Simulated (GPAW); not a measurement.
# RuN (Fm-3m) in GPAW: notebook

Aim: see how the results for RuN move with the level of theory and the settings. Levels: PBE, RPBE. Tasks: phonons.

Program: GPAW 26.7.0. These are calculated values, not measurements. Logs are shortened: lines on timing, memory, paths and dates and some standing lists are left out, and cuts for length are marked. The log counts tension as positive stress, the text compression.

## Step 1: The structure

It takes space group Fm-3m (No. 225, cubic). The conventional cell has a = 4.510 Å, b = 4.510 Å, c = 4.510 Å, α = 90.00°, β = 90.00°, γ = 90.00°. Ru (site symmetry m-3m) has 6 N at 2.25 Å as nearest neighbours. N (site symmetry m-3m) is surrounded by 6 Ru at 2.25 Å.

The cell comes from a database or a generator and needn't be the stable form of this composition.

## Step 2: Phonons, PBE

Contents of run.py:

```python
import json
import numpy as np
from ase import Atoms
from ase.constraints import FixSymmetry
from ase.filters import FrechetCellFilter
from ase.io import write
from ase.optimize import BFGS
from phonopy import Phonopy
from phonopy.structure.atoms import PhonopyAtoms
from gpaw import GPAW, PW

atoms = Atoms(['Ru', 'N'],
              cell=[[0.0, 2.25483487, 2.25483487],
                    [2.25483487, 0.0, 2.25483487],
                    [2.25483487, 2.25483487, 0.0]],
              scaled_positions=[[0.5, 0.5, 0.5],
                                [0.0, 0.0, 0.0]],
              pbc=True)

calc = GPAW(mode=PW(800),
            xc='PBE',
            kpts={'size': (10, 10, 10), 'gamma': True},
            occupations={'name': 'fermi-dirac', 'width': 0.05},
            nbands=21,
            convergence={'density': 1e-06, 'eigenstates': 1e-09},
            maxiter=150,
            txt='gpaw.txt')
atoms.calc = calc
atoms.set_constraint(FixSymmetry(atoms))
BFGS(FrechetCellFilter(atoms), trajectory='relax.traj', logfile='-').run(fmax=0.005, steps=40)
atoms.set_constraint()
energy = atoms.get_potential_energy()
forces = atoms.get_forces()
stress = atoms.get_stress()
calc.write('gs.gpw')
write('result.traj', atoms)
print('Cell:', atoms.cell.cellpar().round(4))
print(atoms.get_scaled_positions().round(5))

def force_constants(scale):
    unit = PhonopyAtoms(symbols=atoms.get_chemical_symbols(), cell=atoms.cell[:] * scale**(1 / 3),
                        scaled_positions=atoms.get_scaled_positions())
    ph = Phonopy(unit, supercell_matrix=np.diag([1, 1, 1]), primitive_matrix=np.eye(3), symprec=1e-4)
    ph.generate_displacements(distance=0.01)
    forces = []
    for i, sc in enumerate(ph.supercells_with_displacements):
        a = Atoms(sc.symbols, cell=sc.cell, scaled_positions=sc.scaled_positions, pbc=True)
        c = GPAW(mode=PW(680),
                 xc='PBE',
                 kpts={'size': (10, 10, 10), 'gamma': True},
                 occupations={'name': 'fermi-dirac', 'width': 0.05},
                 nbands=21,
                 convergence={'density': 1e-06, 'eigenstates': 1e-09},
                 maxiter=150,
                 txt=f'disp-{scale:.3f}-{i:02d}.txt')
        a.calc = c
        f = a.get_forces()
        forces.append(f - f.mean(axis=0))
        print(f'displacement {i}: drift', f.mean(axis=0).round(5), flush=True)
    ph.forces = forces
    ph.produce_force_constants()
    ph.symmetrize_force_constants()
    return ph

qpoints = [[0.0, 0.0, 0.0]]
results = {}
for scale in [1.0]:
    ph = force_constants(scale)
    ph.run_qpoints(qpoints)
    nu = ph.qpoints.frequencies * 33.35641  # THz to cm^-1
    results[f'{scale:.3f}'] = nu.tolist()
    for qp, f in zip(qpoints, nu):
        print(scale, np.round(qp, 4), f.round(2))
json.dump(results, open('phonons.json', 'w'))
```

Potentials or basis: GPAW PAW data sets (gpaw-data 1.2.1), pw.

On the command line:

```bash
$ OMP_NUM_THREADS=1 python run.py
```

gpaw.txt:

```text
__  _  _
 | _ |_)|_||  |
 |__||  | ||/\| - 26.7.0

Input parameters:
  mode=PW(ecut=800.0),
  convergence={'density': 1e-06, 'eigenstates': 1e-09},
  kpts=MonkhorstPack(size=(10, 10, 10), gamma=True),
  maxiter=150,
  nbands=21,
  occupations=Occupations(name='fermi-dirac', width=0.05),
  xc=XC(name='PBE')

Diagonalizing LCAO Hamiltonian
Converting LCAO to pw mode

              Ru

       N

Atoms  # Å, Bohr magnetons
|   | symbol |        x |        y |        z |    initial magnetic moments |
|---|--------|----------|----------|----------|-----------------------------|
| 0 |     Ru | 2.254835 | 2.254835 | 2.254835 | ( 0.0000,  0.0000,  0.0000) |
| 1 |      N | 0.000000 | 0.000000 | 0.000000 | ( 0.0000,  0.0000,  0.0000) |

Unit cell  # Å
| periodic |        x |        y |        z |  lengths |    angles |
|----------|----------|----------|----------|----------|-----------|
|      yes | 0.000000 | 2.254835 | 2.254835 | 3.188818 | 60.000000 |
|      yes | 2.254835 | 0.000000 | 2.254835 | 3.188818 | 60.000000 |
|      yes | 2.254835 | 2.254835 | 0.000000 | 3.188818 | 60.000000 |

Number of symmetries: 48
Symmetry operations  # r_c * U_cc + t_c -> r_c
|    | kind |            matrix            |
|----|------|------------------------------|
|  0 |  σ   |  1, 0, 0,  1, 0,-1,  1,-1, 0 |
|  1 |  C2  |  1, 0, 0,  1,-1, 0,  1, 0,-1 |
|  2 |  E   |  1, 0, 0,  0, 1, 0,  0, 0, 1 |
|  3 |  σ   |  1, 0, 0,  0, 0, 1,  0, 1, 0 |
|  4 |  C4  |  1, 0,-1,  1, 0, 0,  1,-1, 0 |
|  5 |  S6  |  1, 0,-1,  1,-1, 0,  1, 0, 0 |
|  6 |  σ   |  1, 0,-1,  0, 1,-1,  0, 0,-1 |
|  7 |  C3  |  1, 0,-1,  0, 0,-1,  0, 1,-1 |
[... 209 lines left out ...]
|          0 |       -62.600 |     2.000 |
|        ... |               |           |
|          5 |         8.006 |     2.000 |
|          6 |         8.006 |     2.000 |
|          7 |         8.006 |     2.000 |
|          8 |         8.468 |     2.000 |
|          9 |         8.468 |     2.000 |
|         10 |         8.468 |     2.000 |
[... 8 lines left out ...]
|         19 |        34.535 |     0.000 |
|         20 |        34.535 |     0.000 |

No gap
No difference between direct/indirect transitions

Stress tensor  # eV/Ang^3
|         x |         y |        z |
|-----------|-----------|----------|
|  0.193194 | -0.000000 | 0.000000 |
| -0.000000 |  0.193194 | 0.000000 |
|  0.000000 |  0.000000 | 0.193194 |

Forces  # eV/Ang
|       x |        y |        z |
|---------|----------|----------|
| 0.00000 |  0.00000 |  0.00000 |  # Ru   0
| 0.00000 | -0.00000 | -0.00000 |  # N    1

Interpolating wave functions to new cell

              Ru

       N

Atoms  # Å, Bohr magnetons
|   | symbol |        x |        y |        z |    initial magnetic moments |
|---|--------|----------|----------|----------|-----------------------------|
| 0 |     Ru | 2.219444 | 2.219444 | 2.219444 | ( 0.0000,  0.0000,  0.0000) |
| 1 |      N | 0.000000 | 0.000000 | 0.000000 | ( 0.0000,  0.0000,  0.0000) |

Unit cell  # Å
| periodic |        x |        y |        z |  lengths |    angles |
|----------|----------|----------|----------|----------|-----------|
|      yes | 0.000000 | 2.219444 | 2.219444 | 3.138767 | 60.000000 |
|      yes | 2.219444 | 0.000000 | 2.219444 | 3.138767 | 60.000000 |
|      yes | 2.219444 | 2.219444 | 0.000000 | 3.138767 | 60.000000 |
[... 221 lines left out ...]
|          0 |       -61.882 |     2.000 |
|        ... |               |           |
|          5 |         8.609 |     2.000 |
|          6 |         8.609 |     2.000 |
|          7 |         8.609 |     2.000 |
|          8 |         9.108 |     2.000 |
|          9 |         9.108 |     2.000 |
|         10 |         9.108 |     2.000 |
[... 8 lines left out ...]
|         19 |        36.308 |     0.000 |
|         20 |        36.308 |     0.000 |

No gap
No difference between direct/indirect transitions

Stress tensor  # eV/Ang^3
|         x |        y |         z |
|-----------|----------|-----------|
|  0.144894 | 0.000000 | -0.000000 |
|  0.000000 | 0.144894 |  0.000000 |
| -0.000000 | 0.000000 |  0.144894 |

Forces  # eV/Ang
|        x |        y |        z |
|----------|----------|----------|
| -0.00000 | -0.00000 | -0.00000 |  # Ru   0
| -0.00000 |  0.00000 | -0.00000 |  # N    1

Interpolating wave functions to new cell

              Ru

       N

Atoms  # Å, Bohr magnetons
|   | symbol |        x |        y |        z |    initial magnetic moments |
|---|--------|----------|----------|----------|-----------------------------|
| 0 |     Ru | 2.132985 | 2.132985 | 2.132985 | ( 0.0000,  0.0000,  0.0000) |
| 1 |      N | 0.000000 | 0.000000 | 0.000000 | ( 0.0000,  0.0000,  0.0000) |

Unit cell  # Å
| periodic |        x |        y |        z |  lengths |    angles |
|----------|----------|----------|----------|----------|-----------|
|      yes | 0.000000 | 2.132985 | 2.132985 | 3.016497 | 60.000000 |
|      yes | 2.132985 | 0.000000 | 2.132985 | 3.016497 | 60.000000 |
|      yes | 2.132985 | 2.132985 | 0.000000 | 3.016497 | 60.000000 |
[... 240 lines left out ...]
No gap
No difference between direct/indirect transitions

Stress tensor  # eV/Ang^3
|         x |         y |         z |
|-----------|-----------|-----------|
| -0.046645 |  0.000000 | -0.000000 |
|  0.000000 | -0.046645 | -0.000000 |
| -0.000000 | -0.000000 | -0.046645 |

Forces  # eV/Ang
|        x |       y |        z |
|----------|---------|----------|
| -0.00000 | 0.00000 |  0.00000 |  # Ru   0
|  0.00000 | 0.00000 | -0.00000 |  # N    1

Interpolating wave functions to new cell

              Ru

       N

Atoms  # Å, Bohr magnetons
|   | symbol |        x |        y |        z |    initial magnetic moments |
|---|--------|----------|----------|----------|-----------------------------|
| 0 |     Ru | 2.151905 | 2.151905 | 2.151905 | ( 0.0000,  0.0000,  0.0000) |
| 1 |      N | 0.000000 | 0.000000 | 0.000000 | ( 0.0000,  0.0000,  0.0000) |

Unit cell  # Å
| periodic |        x |         y |        z |  lengths |    angles |
|----------|----------|-----------|----------|----------|-----------|
|      yes | 0.000000 |  2.151905 | 2.151905 | 3.043253 | 60.000000 |
|      yes | 2.151905 | -0.000000 | 2.151905 | 3.043253 | 60.000000 |
|      yes | 2.151905 |  2.151905 | 0.000000 | 3.043253 | 60.000000 |

Number of symmetries: 48
Symmetry operations  # r_c * U_cc + t_c -> r_c
|    | kind |            matrix            |
|----|------|------------------------------|
|  0 |  σ   |  1, 0, 0,  1, 0,-1,  1,-1, 0 |
|  1 |  C2  |  1, 0, 0,  1,-1, 0,  1, 0,-1 |
|  2 |  E   |  1, 0, 0,  0, 1, 0,  0, 0, 1 |
|  3 |  σ   |  1, 0, 0,  0, 0, 1,  0, 1, 0 |
|  4 |  C4  |  1, 0,-1,  1, 0, 0,  1,-1, 0 |
|  5 |  S6  |  1, 0,-1,  1,-1, 0,  1, 0, 0 |
|  6 |  σ   |  1, 0,-1,  0, 1,-1,  0, 0,-1 |
|  7 |  C3  |  1, 0,-1,  0, 0,-1,  0, 1,-1 |
|  8 |  S6  |  1,-1, 0,  1, 0, 0,  1, 0,-1 |
|  9 |  C4  |  1,-1, 0,  1, 0,-1,  1, 0, 0 |
| 10 |  C3  |  1,-1, 0,  0,-1, 1,  0,-1, 0 |
| 11 |  σ   |  1,-1, 0,  0,-1, 0,  0,-1, 1 |
| 12 |  σ   |  0, 1, 0,  1, 0, 0,  0, 0, 1 |
| 13 |  C4  |  0, 1, 0,  0, 1,-1, -1, 1, 0 |
| 14 |  C3  |  0, 1, 0,  0, 0, 1,  1, 0, 0 |
| 15 |  S6  |  0, 1, 0, -1, 1, 0,  0, 1,-1 |
| 16 |  C2  |  0, 1,-1,  1, 0,-1,  0, 0,-1 |
| 17 |  σ   |  0, 1,-1,  0, 1, 0, -1, 1, 0 |
| 18 |  S4  |  0, 1,-1,  0, 0,-1,  1, 0,-1 |
| 19 |  C4  |  0, 1,-1, -1, 1, 0,  0, 1, 0 |
| 20 |  C3  |  0, 0, 1,  1, 0, 0,  0, 1, 0 |
| 21 |  σ   |  0, 0, 1,  0, 1, 0,  1, 0, 0 |
[... 212 lines left out ...]
No gap
No difference between direct/indirect transitions

Stress tensor  # eV/Ang^3
|         x |         y |         z |
|-----------|-----------|-----------|
|  0.006060 | -0.000000 | -0.000000 |
| -0.000000 |  0.006060 | -0.000000 |
| -0.000000 | -0.000000 |  0.006060 |

Forces  # eV/Ang
|        x |       y |        z |
|----------|---------|----------|
|  0.00000 | 0.00000 | -0.00000 |  # Ru   0
| -0.00000 | 0.00000 |  0.00000 |  # N    1

Interpolating wave functions to new cell

              Ru

       N

Atoms  # Å, Bohr magnetons
|   | symbol |        x |        y |        z |    initial magnetic moments |
|---|--------|----------|----------|----------|-----------------------------|
| 0 |     Ru | 2.149669 | 2.149669 | 2.149669 | ( 0.0000,  0.0000,  0.0000) |
| 1 |      N | 0.000000 | 0.000000 | 0.000000 | ( 0.0000,  0.0000,  0.0000) |

Unit cell  # Å
| periodic |        x |         y |        z |  lengths |    angles |
|----------|----------|-----------|----------|----------|-----------|
|      yes | 0.000000 |  2.149669 | 2.149669 | 3.040091 | 60.000000 |
|      yes | 2.149669 | -0.000000 | 2.149669 | 3.040091 | 60.000000 |
|      yes | 2.149669 |  2.149669 | 0.000000 | 3.040091 | 60.000000 |

Number of symmetries: 48
Symmetry operations  # r_c * U_cc + t_c -> r_c
|    | kind |            matrix            |
|----|------|------------------------------|
|  0 |  σ   |  1, 0, 0,  1, 0,-1,  1,-1, 0 |
|  1 |  C2  |  1, 0, 0,  1,-1, 0,  1, 0,-1 |
|  2 |  E   |  1, 0, 0,  0, 1, 0,  0, 0, 1 |
|  3 |  σ   |  1, 0, 0,  0, 0, 1,  0, 1, 0 |
|  4 |  C4  |  1, 0,-1,  1, 0, 0,  1,-1, 0 |
|  5 |  S6  |  1, 0,-1,  1,-1, 0,  1, 0, 0 |
|  6 |  σ   |  1, 0,-1,  0, 1,-1,  0, 0,-1 |
|  7 |  C3  |  1, 0,-1,  0, 0,-1,  0, 1,-1 |
|  8 |  S6  |  1,-1, 0,  1, 0, 0,  1, 0,-1 |
|  9 |  C4  |  1,-1, 0,  1, 0,-1,  1, 0, 0 |
| 10 |  C3  |  1,-1, 0,  0,-1, 1,  0,-1, 0 |
| 11 |  σ   |  1,-1, 0,  0,-1, 0,  0,-1, 1 |
| 12 |  σ   |  0, 1, 0,  1, 0, 0,  0, 0, 1 |
| 13 |  C4  |  0, 1, 0,  0, 1,-1, -1, 1, 0 |
| 14 |  C3  |  0, 1, 0,  0, 0, 1,  1, 0, 0 |
| 15 |  S6  |  0, 1, 0, -1, 1, 0,  0, 1,-1 |
| 16 |  C2  |  0, 1,-1,  1, 0,-1,  0, 0,-1 |
| 17 |  σ   |  0, 1,-1,  0, 1, 0, -1, 1, 0 |
| 18 |  S4  |  0, 1,-1,  0, 0,-1,  1, 0,-1 |
| 19 |  C4  |  0, 1,-1, -1, 1, 0,  0, 1, 0 |
| 20 |  C3  |  0, 0, 1,  1, 0, 0,  0, 1, 0 |
| 21 |  σ   |  0, 0, 1,  0, 1, 0,  1, 0, 0 |
[... 211 lines left out ...]
No gap
No difference between direct/indirect transitions

Stress tensor  # eV/Ang^3
|         x |         y |         z |
|-----------|-----------|-----------|
|  0.000196 | -0.000000 | -0.000000 |
| -0.000000 |  0.000196 |  0.000000 |
| -0.000000 |  0.000000 |  0.000196 |

Forces  # eV/Ang
|        x |        y |        z |
|----------|----------|----------|
| -0.00000 |  0.00000 | -0.00000 |  # Ru   0
|  0.00000 | -0.00000 | -0.00000 |  # N    1

# Writing to gs.gpw (mode='')
```

Wall time 2.8 min (1 thread of Intel Xeon Platinum 8375C at 2.90GHz (Ice Lake), shared host); peak memory 0.37 GiB.

Results:

```yaml
Free_energy: -16.0786 eV
Relaxed_volume: 9.93 Å³/atom
Relaxed_cell: a = 3.040 Å, b = 3.040 Å, c = 3.040 Å, α = 60.00°, β = 60.00°, γ = 60.00°
Space_group_after_relaxing_to_0.05_Å: Fm-3m (No. 225)
Pressure_after_relaxing: 0.0 GPa
Band_gap_on_the_k_mesh: none (metal or under the smearing width)
Highest_phonon_frequency_at_Γ: 0 cm⁻¹
Most_unstable_mode: 332i cm⁻¹
```

Final structure:
```
Ru N
1.0
     0.00000    2.14967    2.14967
     2.14967    0.00000    2.14967
     2.14967    2.14967    0.00000
Ru N
1 1
Cartesian
  2.1497 2.1497 2.1497
  0.0000 0.0000 0.0000
```

Levels at points of the mesh, in eV from the Fermi level:
```csv
k point,band 7,band 8,band 9,band 10,band 11,band 12,band 13,band 14
"(0.00, 0.00, 0.00)",-3.13,-3.13,-2.54,-2.54,-2.54,-2.09,-2.09,4.09
"(0.50, 0.50, 0.00)",-5.23,-3.67,-3.67,-0.97,-0.05,-0.05,1.54,8.50
"(0.50, 0.50, 0.50)",-6.93,-6.93,-0.81,-0.81,0.38,4.60,4.60,5.58
```

Phonon frequencies in cm⁻¹ (negative: imaginary):
| q point | frequencies |
| --- | --- |
| (0.000, 0.000, 0.000) | -332 -332 -332 0 0 0 |

Caveat: the cutoff is short for stress and forces, so pressures can be off by a GPa or more; some modes are imaginary.

[end of part 1 of 2]
